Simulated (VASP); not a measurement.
A run of VASP 6.6.1 is set up as follows.

Contents of INCAR:

```
  PREC = Accurate
  ENCUT = 520
  EDIFF = 1E-7
  ISMEAR = 0
  SIGMA = 0.1
  LREAL = False
  LASPH = True
  NELM = 100
  ALGO = Normal
  ISIF = 2
  LWAVE = False
  LCHARG = False
  LDIPOL = True
  IDIPOL = 3
  DIPOL = 0.5 0.5 0.500
  GGA = PS
  NBANDS = 18
```

KPOINTS

```
regular mesh
0
Gamma
  6 6 1
```

File POSCAR:

```
HfS2
1.0
    3.6716400000      0.0000000000      0.0000000000
   -1.8358200000      3.1797340000      0.0000000000
    0.0000000000      0.0000000000     18.0000000000
Hf S
1 2
Direct
    0.3333333300      0.6666666700      0.5000000000
    0.6666666700      0.3333333300      0.5840188300
    0.0000000000      0.0000000000      0.4159811700
```

Potentials or basis: VASP PAW PBE potentials, release 64 (Hf_pv, S).

Launch:

```bash
$ cat potpaw_PBE.64/Hf_pv/POTCAR potpaw_PBE.64/S/POTCAR > POTCAR
$ mpirun -np 1 vasp_std > vasp.out
```

**Question.** Estimate the band gap on the k mesh.

**Answer.** 1.08 eV, indirect (least direct gap 1.98 eV).

**Question.** Estimate the largest force.

**Answer.** 1.164 eV/Å.

Forces on the atoms (eV/Å):
```
Hf   0.000  0.000  0.000
S    0.000  0.000 -1.164
S    0.000  0.000  1.164
```

Caveat: the PAW data sets were made with another functional, which shifts forces and pressure a little; spin-orbit coupling is left out, which moves the levels of the heavy elements. Expect the measured gap to be larger: semilocal functionals such as PBEsol lack the derivative discontinuity.

The PBEsol single point behind this (3 atoms in its input) needed 46 s on one MPI rank of Intel Xeon Platinum 8259CL (Skylake/Cascade Lake). The host was shared with other jobs.
